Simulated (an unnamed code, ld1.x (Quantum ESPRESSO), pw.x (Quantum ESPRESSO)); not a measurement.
# What a changed setting does to a pw.x run (fcc B)

Potential: PAW, ld1.x (Quantum ESPRESSO) 7.5, PBE; core [He], reference 2s2 2p1; waves: 2s (bound): rcut 1.50, rcutus 1.60 bohr; 2s channel at 0.15 Ry: rcut 1.50, rcutus 1.60 bohr; 2p (bound): rcut 2.20, rcutus 2.75 bohr; 2p channel at 0.1 Ry: rcut 2.20, rcutus 2.75 bohr; 3d channel at 0.35 Ry: rcut 2.25, rcutus 2.65 bohr; 3d channel at 1.15 Ry: rcut 2.25, rcutus 2.65 bohr; local part: all-electron potential smoothed inside 2.00 bohr (lloc = -1); core correction: Bessel-smoothed model core inside 1.20 bohr; augmentation: GAUSS, radius 1.65 bohr.

The reference run (k-mesh 18³, cutoffs 40/320 Ry, Fermi–Dirac 0.01 Ry, mixing_beta 0.4, conv_thr 1e-9, no spin) gives 1.56 GPa at 5.898 Å³/atom, where all-electron LAPW gives -0.40 GPa. This run, with its own iteration cap, changes ecutwfc to 8, a wrong or extreme entry chosen on purpose.

```
&control
  calculation='scf', prefix='x', pseudo_dir='./', outdir='./tmp', tstress=.true., disk_io='none'
/
&system
  ibrav=0, nat=1, ntyp=1, ecutwfc=8, ecutrho=320, nbnd=8,
  occupations='smearing', smearing='fd', degauss=0.01
/
&electrons
  conv_thr=1e-09, mixing_beta=0.4, electron_maxstep=70
/
ATOMIC_SPECIES
B 1.0 B.UPF
CELL_PARAMETERS angstrom
  0.00000000 1.43403007 1.43403007
  1.43403007 0.00000000 1.43403007
  1.43403007 1.43403007 0.00000000
ATOMIC_POSITIONS crystal
B 0.0000 0.0000 0.0000
K_POINTS automatic
18 18 18 0 0 0
```

```bash
pw.x < B.scf.in > B.scf.out
```

How does the run end?

It stops with "memory_report: more bands than PWs!".

```
Message from routine setup:
     using ibrav=0 with symmetry is DISCOURAGED, use correct ibrav instead
     lattice parameter (alat)  =       3.8324  a.u.
     unit-cell volume          =      39.8017 (a.u.)^3
     number of electrons       =         3.00
     number of Kohn-Sham states=            8
     kinetic-energy cutoff     =       8.0000  Ry
     charge density cutoff     =     320.0000  Ry
     scf convergence threshold =      1.0E-09
     Exchange-correlation= SLA  PW   PBX  PBC
     number of k points=   195  Fermi-Dirac smearing, width (Ry)=  0.0100
     Error in routine memory_report (1):
     more bands than PWs!
```

The run took about 0.1 s on one core of a shared host (Neoverse-V2, 96 threads, 742 GiB, load 50).
